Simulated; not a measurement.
# Zn3S2O: competing structures

The calculation used DFT PBE, scalar-relativistic, plane waves, PAW. Settings: cutoff 420 eV, Γ-centred meshes spaced at most about 0.3 Å⁻¹, and about 0.25 Å⁻¹ or finer for metals (2π included), Gaussian smearing. No spin polarisation.

Energies over the elements count from the elements' standard structures at the same level (O₂ as a molecule), with no fitted energy shifts.

Temperature and zero-point effects are left out. The comparison covers the computed candidates alone. Weakly bound directions are ill-defined at this level, which has no dispersion term (I4/mmm), and this can change margins and order among such cells. Kohn–Sham gaps at this level usually fall short of measured ones. The zero gap of I4/mmm, P-3m1 may come from the functional, which often closes small gaps. The reference form of S is held partly by dispersion forces, which this level lacks.

Invented guesses were relaxed alike, and ends that match in structure were merged. ΔE counts from the first row. Coordination counts O or S atoms around Zn (for each partner element, those within 1.25 times its shortest distance or 1.15 times the sum of covalent radii, where it is the nearest in units of that sum or under 1.3; a slash parts the counts of unlike sites). The ends were matched against large subsets of the Crystallography Open Database and the Materials Project, so a missing match doesn't prove that a structure is unreported.

```tsv
#	reached from	type and space group	atoms	Å³/atom	coordination	ΔE (meV/atom)	gap on mesh (eV)	in databases
1	S and O ordered on zinc blende sites	I-4m2 (No. 119)	6	17.2	Zn 4	0	1.11	no match
2	S and O ordered on rock salt sites	I4/mmm (No. 139)	6	15.5	Zn 2/5	256	0.00	no match
3	S and O ordered on rock salt sites	P-3m1 (No. 164)	6	14.3	Zn 6	301	0.00	no match
```

The lowest: Space group I-4m2 (No. 119), tetragonal, a = 3.687 Å, c = 15.160 Å. Zn on a site of symmetry 2mm has 2 O at 2.08 Å and 2 S at 2.32 Å; Zn on a site of symmetry -4m2 has 4 S at 2.33 Å; S has 4 Zn at 2.32–2.33 Å; around O lie 4 Zn at 2.08 Å. Its energy over the elements is −0.945 eV/atom. A negative formation energy is needed for stability but isn't enough: competing phases decide. An observed structure of this formula, if there is one, may be missing.

```
Zn S O
1.0
    -1.84371    1.84371    7.57981
     1.84371   -1.84371    7.57981
     1.84371    1.84371   -7.57981
Zn S O
3 2 1
Cartesian
  0.0000 0.0000 10.4100
  0.0000 0.0000 4.7496
  0.0000 0.0000 0.0000
  1.8437 0.0000 6.1624
  1.8437 0.0000 1.4175
  0.0000 1.8437 3.7899
```

The second: Space group I4/mmm (No. 139), tetragonal, a = 3.489 Å, c = 15.318 Å. Zn on a site of symmetry 4mm is surrounded by 1 O at 2.00 Å and 4 S at 2.49 Å; Zn on a site of symmetry 4/mmm has 2 S at 2.35 Å and 4 O at 2.47 Å; S has 1 Zn at 2.35 Å and 4 Zn at 2.49 Å; O is surrounded by 2 Zn at 2.00 Å and 4 Zn at 2.47 Å. Counting O or S atoms around Zn, the first has Zn 4 and the second has Zn 2/5. Cells relaxed within their symmetry can be saddle points.

```
Zn S O
1.0
    -1.74441    1.74441    7.65908
     1.74441   -1.74441    7.65908
     1.74441    1.74441   -7.65908
Zn S O
3 2 1
Cartesian
  0.0000 0.0000 13.3153
  0.0000 0.0000 2.0028
  0.0000 0.0000 7.6591
  0.0000 0.0000 10.0093
  0.0000 0.0000 5.3088
  0.0000 0.0000 0.0000
```

Some candidate types were left out of the draw beforehand, so a known form may be missing.
